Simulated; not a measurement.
**NaFeO2-type RbLaS₂**

Method: PBEsol, scalar-relativistic; no spin polarisation; PAW, 420 eV, 8×8×8 k-mesh, Gaussian smearing of 0.05 eV. The datasets are the program's generated set soft_2.

```
CELL_PARAMETERS angstrom
2.13399 1.23206 7.54040
-2.13399 1.23206 7.54040
0.00000 -2.46413 7.54040
ATOMIC_POSITIONS crystal
Rb 0.50000 0.50000 0.50000
La 0.00000 0.00000 0.00000
S 0.26698 0.26698 0.26698
S 0.73302 0.73302 0.73302
```

The start was a prototype's sites filled with these elements; the Crystallography Open Database holds the compound in this structure.

Cell and atoms are those of this level's equilibrium.

The cell has space group R-3m (read at 0.01 Å). In it the stress is -0.01, -0.01, 0.01, 0.00, 0.00, 0.00 GPa and the largest force component 0.001 eV/Å. Each change below starts from this cell, without further relaxation. Stress is in GPa, positive in compression, in the order xx, yy, zz, yz, xz, xy; energies are counted from the cell above.

Q: What happens when atom 2 (La) is moved by 0.05 Å along z?

A: The energy changes by 11.5 meV per cell, and the force on it along the shift is -0.460 eV/Å (−F/u = 9.19 eV/Å²). Stress: 0.03, 0.03, -0.02, 0.00, 0.00, 0.00. The gap on the mesh goes from 2.52 eV to 2.51 eV.
```tsv
atom	Fx (eV/Å)	Fy	Fz
Rb1	0.000	0.000	0.118
La2	0.000	0.000	-0.460
S3	0.000	0.000	0.167
S4	0.000	0.000	0.174
```
In a harmonic crystal the energy would rise by −½F·u = ½ × 9.19 × 0.05² eV = 11.5 meV, which matches.

Q: What stress follows from an engineering strain of 1 % in yy, atoms carried along?

A: -0.32, -0.91, -0.31, 0.12, 0.00, 0.00 GPa; the energy changes by 3.4 meV per cell.
```
atom  Fx (eV/Å)      Fy      Fz
 Rb1      0.000   0.000   0.000
 La2      0.000   0.000   0.000
  S3      0.000  -0.018   0.047
  S4      0.000   0.018  -0.047
```
The change of the stress over the strain gives a clamped-atom stiffness of about 90 GPa for this component, a secant value that lies under the elastic constant in tension and over it in compression, by several per cent for each per cent of strain.
In a harmonic crystal the energy would rise by V(½Cε² − σ₀ε), with σ₀ the stress of the unstrained cell, = 3.4 meV, which matches.

Kohn–Sham gaps of semilocal functionals lie under measured ones, often by a third or more. Scalar-relativistic only: spin–orbit splittings of the heavy atoms' levels are missing.

Cost: 3 timed runs behind this (PBEsol single point; inputs of 4 atoms) took 7.9 to 15 s of wall time each, on 4 threads (processor not recorded). The program was a development build.
